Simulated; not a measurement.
**Could NbN₂ exist in this structure?**

Plane-wave DFT with scalar-relativistic PAW potentials. The crystal relaxes under PBE to C2/m with a = 7.314 Å, b = 2.928 Å, c = 6.173 Å, β = 118.7°, 9.67 Å³/atom. No spin polarisation. The structure is a made-up candidate, not known to be the stable one.

```
Nb N
1.0
     3.65706   -1.46424    0.00901
     3.65706    1.46424    0.00901
    -2.97793    0.00000    5.40776
Nb N
2 4
Direct
  0.17794 0.17794 0.21318
  0.82206 0.82206 0.78682
  0.41529 0.41529 0.10451
  0.58471 0.58471 0.89549
  0.89886 0.89886 0.47001
  0.10114 0.10114 0.52999
```

Test it against the elements, against displacements at the zone centre and against strain.

- Energy over the elements: -0.452 eV/atom (PBE, standard states in the same functional, gases uncorrected)
- Optical modes at Γ: all 15 real, 187 to 1084 cm⁻¹ (PBEsol, no gap at this level, so no LO-TO term)
- Least eigenvalue of the elastic tensor: 142 GPa (PBEsol, smearing 0.15 eV on a cell relaxed with it; where the run has no gap this value hangs on mesh and smearing)

It passes all three tests. So it is a local minimum against everything tried and bound against the elements. Modes at other wave vectors, other structures and decomposition into other compounds weren't tested here. The modes and the tensor belong to cells relaxed at their own level (9.38 Å³/atom for the tensor), not to the cell shown; modes and shear constants soften as a cell grows, so the larger cell shown may fail a test that the smaller one passes.

Cost: 3 runs of about 62 core-minutes in all, on Arm Neoverse V2, Intel Xeon Platinum 8488C (Sapphire Rapids) (shared hosts).